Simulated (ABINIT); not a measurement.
Input of an ABINIT 10.8.3 (patched build) run:

Contents of run.abi:

```
# Pseudopotentials
pp_dirpath "./"
pseudos "Ti.upf, Cl.upf"

# Structure
acell 3*1.0 Angstrom
rprim
     0.0000000000     3.1996761100     3.1996761100
     3.1996761100     0.0000000000     3.1996761100
     3.1996761100     3.1996761100     0.0000000000
ntypat 2
znucl 22 17
natom 3
typat 1 2 2
xcart
     0.0000000000     0.0000000000     0.0000000000
     3.0232557677     3.0232557677     3.0232557677
     9.0697673031     9.0697673031     9.0697673031

# Plane-wave basis
ecut 1142.878222 eV

# k points
kptopt 1
ngkpt 5 5 5
nshiftk 1
shiftk 0.0 0.0 0.0

# Exchange and correlation
ixc 7

# Bands and occupations
nband 17
occopt 3
tsmear 0.05 eV

# SCF cycle
nstep 100
tolvrs 1.0e-10

# Output
iomode 3
prtwf 0
prteig 0
prtebands 0
enunit 2
prtden 1
prtvha 1
prtvclmb 1
prtpot 1
prtelf 1
```

Potentials or basis: PseudoDojo NC SR LDA v0.4.1 standard.

Launch:

```bash
$ abinit run.abi > log 2>&1
```

(1) Predict the band gap on the k mesh.

(2) Predict the pressure.

Answers

(1) none (metal or under the smearing width).

(2) -11.0 GPa.

Caveat: semilocal functionals often make such compounds metallic where correlation or magnetic order opens a gap, which also shifts bond lengths.

Run time: the LDA single point behind this (3 atoms in its input) took 64 s of wall time on one thread of Arm Neoverse V1. The host was shared with other jobs, which can slow a run.
